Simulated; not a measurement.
Method: DFT PBE, scalar-relativistic, plane waves, PAW. Settings: cutoff 420 eV, Γ-centred meshes spaced at most about 0.3 Å⁻¹, and about 0.25 Å⁻¹ or finer for metals (2π included), Gaussian smearing. No spin polarisation.

These are static total energies at zero pressure.

Compare these two cells of Ti2SiTe2, each relaxed at this level.

A. Space group Cm (No. 8), monoclinic, a = 6.443 Å, b = 3.631 Å, c = 10.305 Å, β = 101.7°. Ti on its first site has 3 Si at 2.62–2.64 Å, 3 Te at 2.74–2.76 Å and 1 Ti at 3.10 Å; Ti on its second site is surrounded by 3 Si at 2.62–2.63 Å, 3 Te at 2.75–2.77 Å and 1 Ti at 3.10 Å; around Si lie 6 Ti at 2.62–2.64 Å; Te on its first site has 3 Ti at 2.74–2.76 Å; Te on its second site is surrounded by 3 Ti at 2.75–2.77 Å.

B. Space group P-6m2 (No. 187), hexagonal, a = 3.690 Å, c = 10.567 Å. Around Ti lie 3 Si at 2.63 Å, 3 Te at 2.75 Å and 1 Ti at 3.09 Å; Si has 6 Ti at 2.63 Å; Te has 3 Ti at 2.75 Å.

Question: Which is lower in energy, and by how much?

Answer: They are level within the accuracy (6 meV/atom apart, with A the lower in these runs). A has space group Cm (No. 8), 23.6 Å³/atom and no gap on its mesh; B has space group P-6m2 (No. 187), 24.9 Å³/atom and no gap. Origin: A, invented, then shaken at random and relaxed again; B, invented. The lowest form computed isn't among them: it has space group R-3m (No. 166), 23.0 Å³/atom and lies 48 meV/atom below the best shown.

The k mesh leaves some 4 meV/atom of noise in the energy of each metallic cell. Weakly bound directions are ill-defined at this level, which has no dispersion term (Cm, P-6m2), and this can change margins and order among such cells. Spin–orbit coupling, which can matter for Te, is left out. Cells relaxed within their symmetry can be saddle points. Some types were kept out of the candidates beforehand, so the set may lack a known form.
